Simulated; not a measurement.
# SmBi: the cost of one run

Computed with an electronic-structure code (DFT PBE+U (U_eff = 6 eV on Sm 4f), scalar-relativistic, plane waves, PAW, unless a step's input says otherwise).

5 further runs of the same task are left out: 4 that didn't finish, 1 set aside as unsound or not needed. Runs told in other sessions of the task aren't counted.

**1. The starting structure**

It takes space group Fm-3m (No. 225, cubic). The conventional cell has a = 6.383 Å, b = 6.383 Å, c = 6.383 Å, α = 90.00°, β = 90.00°, γ = 90.00°. Sm (site symmetry m-3m) has 6 Bi at 3.19 Å in its first shell of neighbours. Bi (site symmetry m-3m) has 6 Sm at 3.19 Å in its first shell of neighbours.

Structure file:

```cif
data_structure
_symmetry_space_group_name_H-M 'Fm-3m'
_symmetry_Int_Tables_number 225
_cell_length_a 6.3831
_cell_length_b 6.3831
_cell_length_c 6.3831
_cell_angle_alpha 90.000
_cell_angle_beta 90.000
_cell_angle_gamma 90.000
_cell_volume 260.08
loop_
_atom_site_label
_atom_site_type_symbol
_atom_site_symmetry_multiplicity
_atom_site_Wyckoff_symbol
_atom_site_fract_x
_atom_site_fract_y
_atom_site_fract_z
_atom_site_occupancy
Sm1 Sm 4 b 0.50000 0.00000 0.00000 1
Bi1 Bi 4 a 0.00000 0.00000 0.00000 1
```

The moments start at Sm 5.00 μB.

**2. Seeding the open shells on a coarse mesh**

Input file input.yaml:

```yaml
crystal:
  lattice:
    - [0.0, 3.1915696894, 3.1915696894]
    - [3.1915696894, 0.0, 3.1915696894]
    - [3.1915696894, 3.1915696894, 0.0]
  atoms:
    - { symbol: Sm, position: [0.5, 0.5, 0.5], spin: 5.0 }
    - { symbol: Bi, position: [0.0, 0.0, 0.0] }
basis:
  ecutwfc: 420
  ecutrho_ratio: 4
kpoints:
  mp_grid: { grid: [4, 4, 4] }
hamiltonian:
  xc: pbe
  hubbard: { sites: [{ species: Sm, l: f, u_eff: 6.0 }] }
scf:
  occupations: { method: gaussian, width: 0.05 }
output:
  forces: true
  stress: true
  eigenvalues: true
  populations: true
  hubbard: { sites: [{ species: Sm, l: f }] }
magnetization:
  spin_polarized: true
```

Started as:

```console
> dft run input.yaml --threads 4 --pin off --max-ram 7168MiB --backend cpu --events-out ev --progress --plain --runs-dir out
```

**Question.** How long does this run take on 4 threads of Arm Neoverse V2, shared host, and how much memory does it need?

About 9.1 s, with a peak of 0.41 GiB.
